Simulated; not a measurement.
ThAs in the CrB-type structure

Method: PBE with spin–orbit coupling; two-component spinors; PAW, 420 eV, Γ-centred 10×10×8 mesh, 0.05 eV Gaussian smearing; PAW files: the program's generated set soft_2.

```cif
data_structure
_symmetry_space_group_name_H-M 'Cmcm'
_symmetry_Int_Tables_number 63
_cell_length_a 3.9375
_cell_length_b 11.5566
_cell_length_c 4.5720
_cell_angle_alpha 90.000
_cell_angle_beta 90.000
_cell_angle_gamma 90.000
_cell_volume 208.05
loop_
_atom_site_label
_atom_site_type_symbol
_atom_site_symmetry_multiplicity
_atom_site_Wyckoff_symbol
_atom_site_fract_x
_atom_site_fract_y
_atom_site_fract_z
_atom_site_occupancy
Th1 Th 4 c 0.50000 0.62793 0.25000 1
As1 As 4 c 0.50000 0.88915 0.25000 1
```

This is a trial structure; measured cells of the compound in the Crystallography Open Database are in space group Fm-3m (rock salt).

The pressure at this geometry is -0.2 GPa.

Which orbitals carry the states at the Fermi level, and how many states are there?

Within 0.1 eV of it: Th 6d 58 %, Th 5f 25 %, As 4p 13 % (shares among the projected shells). The density of states at the Fermi level is about 3.7 states/eV per cell, averaged over 0.3 eV.

Density of states (tetrahedra, averaged over 0.4 eV; states/eV per cell of 4 atoms; energy in eV from the Fermi level; projections on Löwdin-orthogonalised atomic orbitals, summed over sites):

| E | total | As 4p | Th 6d | Th 5f j=5/2 | Th 5f j=7/2 | Th 7s |
| --- | --- | --- | --- | --- | --- | --- |
| -5.25 | 0.18 | 0.08 | 0.04 | 0.00 | 0.00 | 0.04 |
| -4.85 | 0.91 | 0.45 | 0.23 | 0.00 | 0.01 | 0.16 |
| -4.45 | 2.21 | 1.14 | 0.59 | 0.02 | 0.03 | 0.30 |
| -4.05 | 3.68 | 2.00 | 1.05 | 0.04 | 0.07 | 0.35 |
| -3.65 | 3.38 | 1.93 | 0.95 | 0.05 | 0.08 | 0.21 |
| -3.25 | 2.70 | 1.57 | 0.75 | 0.05 | 0.07 | 0.11 |
| -2.85 | 3.51 | 1.99 | 1.10 | 0.06 | 0.10 | 0.07 |
| -2.45 | 4.57 | 2.58 | 1.47 | 0.09 | 0.15 | 0.06 |
| -2.05 | 4.07 | 2.08 | 1.47 | 0.10 | 0.15 | 0.06 |
| -1.65 | 3.71 | 1.90 | 1.16 | 0.20 | 0.20 | 0.07 |
| -1.25 | 1.06 | 0.56 | 0.29 | 0.08 | 0.06 | 0.02 |
| -0.85 | 0.78 | 0.19 | 0.42 | 0.07 | 0.05 | 0.01 |
| -0.45 | 2.12 | 0.30 | 1.30 | 0.20 | 0.19 | 0.05 |
| -0.05 | 3.59 | 0.45 | 2.04 | 0.45 | 0.41 | 0.09 |
| 0.35 | 3.70 | 0.30 | 1.87 | 0.73 | 0.55 | 0.08 |
| 0.75 | 3.36 | 0.15 | 1.35 | 1.03 | 0.59 | 0.08 |
| 1.15 | 7.52 | 0.20 | 1.81 | 3.68 | 1.41 | 0.14 |

A formal count (Th⁴⁺, As³⁻) leaves 1 electron a formula unit beyond the anions' closed shells. It goes into the bands above the anion p states, which fits the metal found.

Wall times with 4 atoms in the input: PBE single point, 73 s; PBE single point with spin-orbit coupling, 2.2 min. They ran on 2 threads (processor not recorded). The times give a sense of scale, and aren't a controlled comparison. The program was a development build.
